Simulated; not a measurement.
# Conductance against length: (GeH2)2 chain bound directly to the metal, between Au (111) faces with adatoms, and longer members

Wanted: G and thermopower along the series, and a fit against length.

Program: an electronic-structure code. Level of theory: DFT PBE, plane waves, PAW; relaxation of a junction, electrodes held but for their tips, in the first sound run; inputs show where later runs differ. Results are calculated unless marked as measured.

**1. The starting structure**

The cell holds 80 atoms: 74 Au, 2 Ge and 4 H. Cell: a = 8.825 Å, b = 8.825 Å, c = 27.445 Å, α = 90.0°, β = 90.0°, γ = 60.0°. Electrodes: Au (111) 3x3 face with an adatom; the apex atoms were set 6.165 Å apart; the free molecule is [GeH3][GeH3]. Regions: lower lead, 37 atoms (37 Au); bridge, 6 atoms (2 Ge and 4 H); upper lead, 37 atoms (37 Au). The structure is stacked along c, and the current runs across the ab planes.

**2. Relaxing the junction, 80 atoms, units 2**

The bridge and the electrodes' tips relax, while 72 atoms stay at the lead's spacing, so that the ends still repeat as a lead.

Input file input.yaml:

```yaml
crystal:
  lattice:
    - [8.8246926292, 0.0, 0.0]
    - [4.4123463146, 7.6424079975, 0.0]
    - [0.0, 0.0, 27.4446112099]
  atoms:
    - { symbol: Au, position: [0.722222222, 0.722222222, 0.0] }
    - { symbol: Au, position: [0.722222222, 0.055555556, 0.0] }
    - { symbol: Au, position: [0.722222222, 0.388888889, 0.0] }
    - { symbol: Au, position: [0.055555556, 0.722222222, 0.0] }
    - { symbol: Au, position: [0.055555556, 0.055555556, 0.0] }
    - { symbol: Au, position: [0.055555556, 0.388888889, 0.0] }
    - { symbol: Au, position: [0.388888889, 0.722222222, 0.0] }
    - { symbol: Au, position: [0.388888889, 0.055555556, 0.0] }
    - { symbol: Au, position: [0.388888889, 0.388888889, 0.0] }
    - { symbol: Au, position: [0.833333333, 0.833333333, 0.087513614] }
    - { symbol: Au, position: [0.833333333, 0.166666667, 0.087513614] }
    - { symbol: Au, position: [0.833333333, 0.5, 0.087513614] }
    - { symbol: Au, position: [0.166666667, 0.833333333, 0.087513614] }
    - { symbol: Au, position: [0.166666667, 0.166666667, 0.087513614] }
    - { symbol: Au, position: [0.166666667, 0.5, 0.087513614] }
    - { symbol: Au, position: [0.5, 0.833333333, 0.087513614] }
    - { symbol: Au, position: [0.5, 0.166666667, 0.087513614] }
    - { symbol: Au, position: [0.5, 0.5, 0.087513614] }
    - { symbol: Au, position: [0.944444444, 0.944444444, 0.175027229] }
    - { symbol: Au, position: [0.944444444, 0.277777778, 0.175027229] }
    - { symbol: Au, position: [0.944444444, 0.611111111, 0.175027229] }
    - { symbol: Au, position: [0.277777778, 0.944444444, 0.175027229] }
    - { symbol: Au, position: [0.277777778, 0.277777778, 0.175027229] }
    - { symbol: Au, position: [0.277777778, 0.611111111, 0.175027229] }
    - { symbol: Au, position: [0.611111111, 0.944444444, 0.175027229] }
    - { symbol: Au, position: [0.611111111, 0.277777778, 0.175027229] }
    - { symbol: Au, position: [0.611111111, 0.611111111, 0.175027229] }
    - { symbol: Au, position: [0.055555556, 0.055555556, 0.262540843] }
    - { symbol: Au, position: [0.055555556, 0.388888889, 0.262540843] }
    - { symbol: Au, position: [0.055555556, 0.722222222, 0.262540843] }
    - { symbol: Au, position: [0.388888889, 0.055555556, 0.262540843] }
    - { symbol: Au, position: [0.388888889, 0.388888889, 0.262540843] }
    - { symbol: Au, position: [0.388888889, 0.722222222, 0.262540843] }
    - { symbol: Au, position: [0.722222222, 0.055555556, 0.262540843] }
    - { symbol: Au, position: [0.722222222, 0.388888889, 0.262540843] }
    - { symbol: Au, position: [0.722222222, 0.722222222, 0.262540843] }
    - { symbol: Au, position: [0.5, 0.5, 0.343928504] }
    - { symbol: Ge, position: [0.397493569, 0.499998939, 0.427690789] }
    - { symbol: Ge, position: [0.602507489, 0.499998971, 0.484795599] }
    - { symbol: H, position: [0.216289904, 0.665652239, 0.435524863] }
    - { symbol: H, position: [0.381944702, 0.334344696, 0.435524569] }
    - { symbol: H, position: [0.618057533, 0.66565247, 0.47696162] }
    - { symbol: H, position: [0.783710449, 0.334344353, 0.476961897] }
    - { symbol: Au, position: [0.5, 0.5, 0.568557882] }
    - { symbol: Au, position: [0.277777778, 0.277777778, 0.649945543] }
    - { symbol: Au, position: [0.277777778, 0.611111111, 0.649945543] }
    - { symbol: Au, position: [0.277777778, 0.944444444, 0.649945543] }
    - { symbol: Au, position: [0.611111111, 0.277777778, 0.649945543] }
    - { symbol: Au, position: [0.611111111, 0.611111111, 0.649945543] }
    - { symbol: Au, position: [0.611111111, 0.944444444, 0.649945543] }
    - { symbol: Au, position: [0.944444444, 0.277777778, 0.649945543] }
    - { symbol: Au, position: [0.944444444, 0.611111111, 0.649945543] }
    - { symbol: Au, position: [0.944444444, 0.944444444, 0.649945543] }
    - { symbol: Au, position: [0.388888889, 0.388888889, 0.737459157] }
    - { symbol: Au, position: [0.388888889, 0.722222222, 0.737459157] }
    - { symbol: Au, position: [0.388888889, 0.055555556, 0.737459157] }
    - { symbol: Au, position: [0.722222222, 0.388888889, 0.737459157] }
    - { symbol: Au, position: [0.722222222, 0.722222222, 0.737459157] }
    - { symbol: Au, position: [0.722222222, 0.055555556, 0.737459157] }
    - { symbol: Au, position: [0.055555556, 0.388888889, 0.737459157] }
    - { symbol: Au, position: [0.055555556, 0.722222222, 0.737459157] }
    - { symbol: Au, position: [0.055555556, 0.055555556, 0.737459157] }
    - { symbol: Au, position: [0.5, 0.5, 0.824972771] }
    - { symbol: Au, position: [0.5, 0.833333333, 0.824972771] }
    - { symbol: Au, position: [0.5, 0.166666667, 0.824972771] }
    - { symbol: Au, position: [0.833333333, 0.5, 0.824972771] }
    - { symbol: Au, position: [0.833333333, 0.833333333, 0.824972771] }
    - { symbol: Au, position: [0.833333333, 0.166666667, 0.824972771] }
    - { symbol: Au, position: [0.166666667, 0.5, 0.824972771] }
    - { symbol: Au, position: [0.166666667, 0.833333333, 0.824972771] }
    - { symbol: Au, position: [0.166666667, 0.166666667, 0.824972771] }
    - { symbol: Au, position: [0.611111111, 0.611111111, 0.912486386] }
    - { symbol: Au, position: [0.611111111, 0.944444444, 0.912486386] }
    - { symbol: Au, position: [0.611111111, 0.277777778, 0.912486386] }
    - { symbol: Au, position: [0.944444444, 0.611111111, 0.912486386] }
    - { symbol: Au, position: [0.944444444, 0.944444444, 0.912486386] }
    - { symbol: Au, position: [0.944444444, 0.277777778, 0.912486386] }
    - { symbol: Au, position: [0.277777778, 0.611111111, 0.912486386] }
    - { symbol: Au, position: [0.277777778, 0.944444444, 0.912486386] }
    - { symbol: Au, position: [0.277777778, 0.277777778, 0.912486386] }
kpoints:
  mp_grid: { grid: [2, 2, 1] }
scf:
  occupations: { method: fermi_dirac, width: 0.1 }
hamiltonian:
  xc: pbe
relax:
  constraints:
    - { sites: [0, 1, 2, 3, 4, 5, 6, 7, 8, 9, 10, 11, 12, 13, 14, 15, 16, 17, 18, 19, 20, 21, 22, 23, 24, 25, 26, 27, 28, 29, 30, 31, 32, 33, 34, 35, 44, 45, 46, 47, 48, 49, 50, 51, 52, 53, 54, 55, 56, 57, 58, 59, 60, 61, 62, 63, 64, 65, 66, 67, 68, 69, 70, 71, 72, 73, 74, 75, 76, 77, 78, 79] }
  f_tol: 0.05
  max_steps: 35
```

Started as:

```sh
$ dft run input.yaml --threads 16 --pin off --max-ram 61440MiB --backend cuda --events-out ev --progress --plain --runs-dir out --max-vram 78GiB
```

Numbers of over 12 decimals in the logs are rounded to 6 here.

The program printed:

```text
Warning: the atoms were moved onto the symmetric positions of the space group found under crystal.symmetry.tolerance 1.0e-5 (fractional; no operation is sought that the atoms, as they stand in a round, miss by more than twice it, and no atom is moved by as much as it), and the run uses the moved positions. Before a round's move an operation carried an atom to 2.90e-5 Å from where it should land, the largest such dist [...]
[...]
SCF 1 converged in 7 iterations: F = -981694.651901 eV  dr2 = 2.76e-6
[...]
relax step   1: F+E_penalty+E_count = -981694.65190112 eV  Δ(F+E_penalty+E_count) = +0.000e0 eV  max|allowed force component| = 2.573e-1 eV/Å  Δτ_max = 0.0000 Å  (7 SCF iters, dr2 threshold 6.25e-5 eV, accepted)
[...]
SCF 2 converged in 6 iterations: F = -981694.666087 eV  dr2 = 3.80e-7
relax step   2: F+E_penalty+E_count = -981694.66608740 eV  Δ(F+E_penalty+E_count) = -1.419e-2 eV  max|allowed force component| = 1.271e-1 eV/Å  Δτ_max = 0.0800 Å  (6 SCF iters, dr2 threshold 4.14e-6 eV, accepted)
[...]
SCF 3 converged in 7 iterations: F = -981694.671047 eV  dr2 = 6.69e-9
relax step   3: F+E_penalty+E_count = -981694.67104747 eV  Δ(F+E_penalty+E_count) = -4.960e-3 eV  max|allowed force component| = 4.268e-2 eV/Å  Δτ_max = 0.0269 Å  (7 SCF iters, accepted)
SCF converged after 7 iterations
[...]
- { symbol: Au, position: [0.277778, 0.944444, 0.175027] }
    - { symbol: Au, position: [0.277778, 0.277778, 0.175027] }
    - { symbol: Au, position: [0.277777778, 0.611111, 0.175027] }
    - { symbol: Au, position: [0.611111, 0.944444, 0.175027] }
    - { symbol: Au, position: [0.611111, 0.277778, 0.175027] }
    - { symbol: Au, position: [0.611111111, 0.611111, 0.175027] }
    - { symbol: Au, position: [0.055556, 0.055555556, 0.262541] }
    - { symbol: Au, position: [0.055556, 0.388889, 0.262541] }
    - { symbol: Au, position: [0.055556, 0.722222, 0.262541] }
    - { symbol: Au, position: [0.388889, 0.055555556, 0.262541] }
    - { symbol: Au, position: [0.388889, 0.388889, 0.262541] }
    - { symbol: Au, position: [0.388889, 0.722222, 0.262541] }
    - { symbol: Au, position: [0.722222222, 0.055555556, 0.262541] }
    - { symbol: Au, position: [0.722222, 0.388889, 0.262541] }
    - { symbol: Au, position: [0.722222, 0.722222, 0.262541] }
    - { symbol: Au, position: [0.497240, 0.498838, 0.344223] }
    - { symbol: Ge, position: [0.394777, 0.499920, 0.427496] }
    - { symbol: Ge, position: [0.605223, 0.500080, 0.484990] }
    - { symbol: H, position: [0.212118, 0.663068, 0.435117] }
    - { symbol: H, position: [0.375254, 0.336792, 0.435162] }
    - { symbol: H, position: [0.624746, 0.663208, 0.477324] }
    - { symbol: H, position: [0.787882, 0.336932, 0.477370] }
    - { symbol: Au, position: [0.502760, 0.501162, 0.568263] }
    - { symbol: Au, position: [0.277778, 0.277778, 0.649946] }
    - { symbol: Au, position: [0.277777778, 0.611111, 0.649946] }
    - { symbol: Au, position: [0.277778, 0.944444, 0.649946] }
    - { symbol: Au, position: [0.611111, 0.277778, 0.649946] }
    - { symbol: Au, position: [0.611111111, 0.611111, 0.649946] }
    - { symbol: Au, position: [0.611111, 0.944444, 0.649946] }
    - { symbol: Au, position: [0.944444444, 0.277778, 0.649946] }
    - { symbol: Au, position: [0.944444, 0.611111, 0.649946] }
    - { symbol: Au, position: [0.944444, 0.944444, 0.649946] }
    - { symbol: Au, position: [0.388889, 0.388889, 0.737459] }
    - { symbol: Au, position: [0.388889, 0.722222, 0.737459] }
    - { symbol: Au, position: [0.388889, 0.055555556, 0.737459] }
    - { symbol: Au, position: [0.722222, 0.388889, 0.737459] }
    - { symbol: Au, position: [0.722222, 0.722222, 0.737459] }
    - { symbol: Au, position: [0.722222222, 0.055555556, 0.737459] }
    - { symbol: Au, position: [0.055556, 0.388889, 0.737459] }
    - { symbol: Au, position: [0.055556, 0.722222, 0.737459] }
    - { symbol: Au, position: [0.055556, 0.055555556, 0.737459] }
    - { symbol: Au, position: [0.500000, 0.5, 0.824972773625] }
    - { symbol: Au, position: [0.500000, 0.833333, 0.824972773625] }
    - { symbol: Au, position: [0.5, 0.166667, 0.824972773625] }
    - { symbol: Au, position: [0.833333, 0.5, 0.824972773625] }
    - { symbol: Au, position: [0.833333, 0.833333, 0.824972773625] }
    - { symbol: Au, position: [0.833333333, 0.166667, 0.824972773625] }
    - { symbol: Au, position: [0.166667, 0.5, 0.824972773625] }
    - { symbol: Au, position: [0.166667, 0.833333, 0.824972773625] }
    - { symbol: Au, position: [0.166667, 0.166667, 0.824972773625] }
    - { symbol: Au, position: [0.611111111, 0.611111, 0.912486] }
    - { symbol: Au, position: [0.611111, 0.944444, 0.912486] }
    - { symbol: Au, position: [0.611111, 0.277778, 0.912486] }
    - { symbol: Au, position: [0.944444, 0.611111, 0.912486] }
    - { symbol: Au, position: [0.944444, 0.944444, 0.912486] }
    - { symbol: Au, position: [0.944444444, 0.277778, 0.912486] }
    - { symbol: Au, position: [0.277777778, 0.611111, 0.912486] }
    - { symbol: Au, position: [0.277778, 0.944444, 0.912486] }
    - { symbol: Au, position: [0.277778, 0.277778, 0.912486] }
```

The job ended after 7 s (1 × NVIDIA GB200 with 16 threads of Arm Neoverse V2, shared host; peak memory 1.8 GiB; 20 s of CPU time).

Step by step:

| step | energy less that of the first step (eV) | largest force component (eV/Å) |
| --- | --- | --- |
| 1 | 0.0000 | 0.2573 |
| 2 | -0.0142 | 0.1271 |
| 3 | -0.0191 | 0.0427 |

The atoms that moved most (Å):

| atom | dx | dy | dz | length |
| --- | --- | --- | --- | --- |
| H43 | 0.048 | 0.020 | 0.011 | 0.053 |
| H40 | -0.048 | -0.020 | -0.011 | 0.053 |
| H41 | -0.048 | 0.019 | -0.010 | 0.053 |
| H42 | 0.048 | -0.019 | 0.010 | 0.053 |
| Au37 | -0.029 | -0.009 | 0.008 | 0.032 |
| Au44 | 0.029 | 0.009 | -0.008 | 0.032 |
| Ge39 | 0.024 | 0.001 | 0.005 | 0.025 |
| Ge38 | -0.024 | -0.001 | -0.005 | 0.025 |

Numbers from this step:

```yaml
energy_at_zero_smearing: -981694.0449 eV
```

The largest force component on a free atom ends at 0.043 eV/Å, under the limit of 0.05. The apex atoms end 6.15 Å apart, and their nearest bridge atoms lie at 2.46 Å (Au–Ge) and 2.46 Å (Au–Ge).

[end of part 1 of 6]

[Logs are printed without paths, hosts, clocks, repeated set-up lines and the standing remarks that a program may print on its own settings, such as how far it seeks lower states.]

[Hosts, paths, dates, database ids (printed as entryN), source tags and the programs' standing remarks are cut or masked in the printed files.]
